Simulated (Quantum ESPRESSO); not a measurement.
Set up this calculation in Quantum ESPRESSO 7.5, as the native input.

```yaml
Task: real-space fields
Functional: vdW-DF-C09
Potentials_or_basis: PseudoDojo 0.4.1 SR PBE standard
Cutoff: 1143 eV
Density_cutoff: 4572 eV
k_mesh: 10 × 10 × 10
Occupations: cold, width 0.05 eV
Spin: no spin polarisation
Mixing_beta: 0.5
Most_SCF_iterations: 120
SCF_threshold: 6e-10 Ry
```

Crystal: SnSO.

```
Sn S O
1.0
     0.00000    2.43361    6.97582
     1.68623    0.00000    6.97582
     1.68623    2.43361    0.00000
Sn S O
1 1 1
Cartesian
  1.6862 2.4336 0.0596
  1.6862 2.4336 4.6926
  1.6862 2.4336 9.1995
```

The cell was built by a generator and needn't be a form met in nature.

One way to write it, as run:

pw.in

```
&CONTROL
  calculation = 'scf'
  prefix = 'pwscf'
  outdir = './tmp'
  pseudo_dir = './pseudo'
  tprnfor = .true.
  tstress = .true.
  disk_io = 'low'
/
&SYSTEM
  ibrav = 0
  A = 7.38813828
  nat = 3
  ntyp = 3
  ecutwfc = 84
  nbnd = 20
  input_dft = 'vdw-df-c09'
  occupations = 'smearing'
  smearing = 'mv'
  degauss = 0.00367493
/
&ELECTRONS
  conv_thr = 6d-10
  electron_maxstep = 120
  mixing_beta = 0.5
/
ATOMIC_SPECIES
Sn   118.7100 Sn.upf
S     32.0600 S.upf
O     15.9990 O.upf
CELL_PARAMETERS alat
   0.0000000000    0.3293943694    0.9441924319
   0.2282353938    0.0000000000    0.9441924319
   0.2282353938    0.3293943694    0.0000000000
ATOMIC_POSITIONS alat
Sn     0.2282353938    0.3293943694    0.0080643476
S      0.2282353938    0.3293943694    0.6351497323
O      0.2282353938    0.3293943694    1.2451745041
K_POINTS automatic
10 10 10 0 0 0
```

pp_density.in

```
&INPUTPP
  prefix = 'pwscf'
  outdir = './tmp'
  filplot = 'density.dat'
  plot_num = 0
/
&PLOT
  nfile = 1
  filepp(1) = 'density.dat'
  iflag = 3
  output_format = 6
  fileout = 'density.cube'
/
```

pp_potential.in

```
&INPUTPP
  prefix = 'pwscf'
  outdir = './tmp'
  filplot = 'potential.dat'
  plot_num = 11
/
&PLOT
  nfile = 1
  filepp(1) = 'potential.dat'
  iflag = 3
  output_format = 6
  fileout = 'potential.cube'
/
```

pp_elf.in

```
&INPUTPP
  prefix = 'pwscf'
  outdir = './tmp'
  filplot = 'elf.dat'
  plot_num = 8
/
&PLOT
  nfile = 1
  filepp(1) = 'elf.dat'
  iflag = 3
  output_format = 6
  fileout = 'elf.cube'
/
```

pp_potential_ks.in

```
&INPUTPP
  prefix = 'pwscf'
  outdir = './tmp'
  filplot = 'potential_ks.dat'
  plot_num = 1
/
&PLOT
  nfile = 1
  filepp(1) = 'potential_ks.dat'
  iflag = 3
  output_format = 6
  fileout = 'potential_ks.cube'
/
```

Potentials or basis: PseudoDojo 0.4.1 SR PBE standard.

Command:

```bash
$ OMP_NUM_THREADS=1 pw.x -in pw.in > pw.out
$ OMP_NUM_THREADS=1 pp.x -in pp_density.in > pp_density.out
$ OMP_NUM_THREADS=1 pp.x -in pp_potential.in > pp_potential.out
$ OMP_NUM_THREADS=1 pp.x -in pp_elf.in > pp_elf.out
$ OMP_NUM_THREADS=1 pp.x -in pp_potential_ks.in > pp_potential_ks.out
```

Results of the run:

```json
{
 "Pressure": "-8.1 GPa",
 "Largest force": "2.022 eV/Å",
 "Band gap on the k mesh": "none (metal or under the smearing width)"
}
```

Caveat: the potentials were made for another functional, which shifts forces and pressure.

Run time: 15 min on 1 thread of Intel(R) Xeon(R) Platinum 8488C (Sapphire Rapids) (shared host), peak memory 0.49 GiB.
